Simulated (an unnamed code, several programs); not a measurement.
An ordered 8-atom cell of Zn₄Te₃S on the zincblende lattice (P-43m), relaxed with r2SCAN in the unnamed code (plane waves, PAW): it is cubic, P-43m (No. 215); a = 5.936 Å in the conventional setting, 26.14 Å³ an atom. S is surrounded by 4 Zn at 2.41 Å; Zn is surrounded by 1 S at 2.41 Å and 3 Te at 2.63 Å; Te is surrounded by 4 Zn at 2.63 Å. The cell was then scaled with its shape and fractional coordinates held, which makes it stiffer than a relaxed compression. Note: simulated data, non-magnetic, for a generated structure that need not be the stable one.

```tsv
V (Å³/atom)	E (meV/atom)
24.572	18.04
26.140	0.00
26.924	3.88
27.709	14.67
```

(1) Pass a cubic E = c₀ + c₁u + c₂u² + c₃u³, with u = V − 26.336 Å³, through these points.

(2) Where is the minimum, and what bulk modulus follows?

(3) Predict the energy and the pressure at the withheld volume, 25.356 Å³.

Answers

(1) c₀ = 0.25, c₁ = +2.564, c₂ = 6.388, c₃ = -0.4429 (meV and Å³).

(2) dE/du = 0 at u = -0.197, so V₀ = 26.14 Å³. B = V₀ d²E/dV² = 26.14 × (2c₂ + 6c₃u) = 26.14 × 13.299 = 348 meV/Å³, and 1 meV/Å³ is 0.16022 GPa: 56 GPa. A third-order Birch-Murnaghan fit to all five points gives 26.14 Å³ and 55 GPa.

(3) With u = -0.980: E ≈ 4.29 meV and P = −dE/dV ≈ +1.80 GPa. The run gives 4.22 meV and, from its stress, +1.79 GPa.

Cost: 5 of the runs behind this (r2SCAN single point; inputs of 8 atoms) took 12 to 13 s of wall time each (median 13 s), on 2 threads of Arm Neoverse V1. Launch command: `dft run input.yaml --threads 2 --pin off --max-ram 3686MiB --backend cpu --events-out ev --progress --plain --runs-dir out`. The hosts were shared with other jobs. The unnamed code was a development build.
